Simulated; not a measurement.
What a trial cell of TaCo₃ relaxes into

The calculation used DFT PBE, scalar-relativistic, plane waves, PAW. Cutoff 420 eV, Γ-centred k mesh, Gaussian smearing, collinear spin, first started from parallel moments.

The start puts TaCo₃ on the A15 structure type (Pm-3n, No. 223), with Ta in place of Si, Co in place of Cr, at a guessed volume.

```
CELL_PARAMETERS angstrom
4.59315 0.00000 0.00000
0.00000 4.59315 0.00000
0.00000 0.00000 4.59315
ATOMIC_POSITIONS crystal
Ta 0.00000 0.00000 0.00000
Ta 0.50000 0.50000 0.50000
Co 0.00000 0.50000 0.25000
Co 0.00000 0.50000 0.75000
Co 0.25000 0.00000 0.50000
Co 0.75000 0.00000 0.50000
Co 0.50000 0.75000 0.00000
Co 0.50000 0.25000 0.00000
```

Cell and atoms relax at zero pressure; the relaxation can't lower the symmetry of the start. After a coarse first stage the cell is made exact in the group found at 0.06 Å.

The zero of energy is the elements' standard structures at the same level; no fitted shifts are applied.

(1) Describe the relaxed structure.

(2) What are its volume, energy, gap and moment?

## Answers

(1) It keeps Pm-3n (No. 223). The result has the A15 structure. Conventional cell: a = 4.670 Å. Ta is coordinated by 12 Co at 2.61 Å; Co has 2 Co at 2.33 Å, 4 Ta at 2.61 Å and 8 Co at 2.86 Å.

```xyz
8
Lattice="4.6699 0.0000 0.0000 0.0000 4.6699 0.0000 0.0000 0.0000 4.6699" Properties=species:S:1:pos:R:3 pbc="T T T"
Ta    0.0000    0.0000    0.0000
Ta    2.3350    2.3350    2.3350
Co    0.0000    2.3350    1.1675
Co    0.0000    2.3350    3.5024
Co    1.1675    0.0000    2.3350
Co    3.5024    0.0000    2.3350
Co    2.3350    3.5024    0.0000
Co    2.3350    1.1675    0.0000
```

(2) The volume per atom is 12.73 Å³. The density is 11.67 g/cm³, the energy over the elements is -0.06 eV/atom and the gap on the 8×8×8 mesh is 0 eV (a metal). The net moment per atom is 0.91 μB and the largest site moment is 1.31 μB.

The final run used a 8×8×8 mesh on its 8-atom cell and 0.10 eV smearing. The k mesh leaves about 4 meV/atom of noise in metals. Spin–orbit coupling is left out. Symmetry constrained the relaxation, so the result can be a saddle point.

Cost: 3 runs of about 4.9 core-minutes in all, on Arm Neoverse V1 (shared hosts).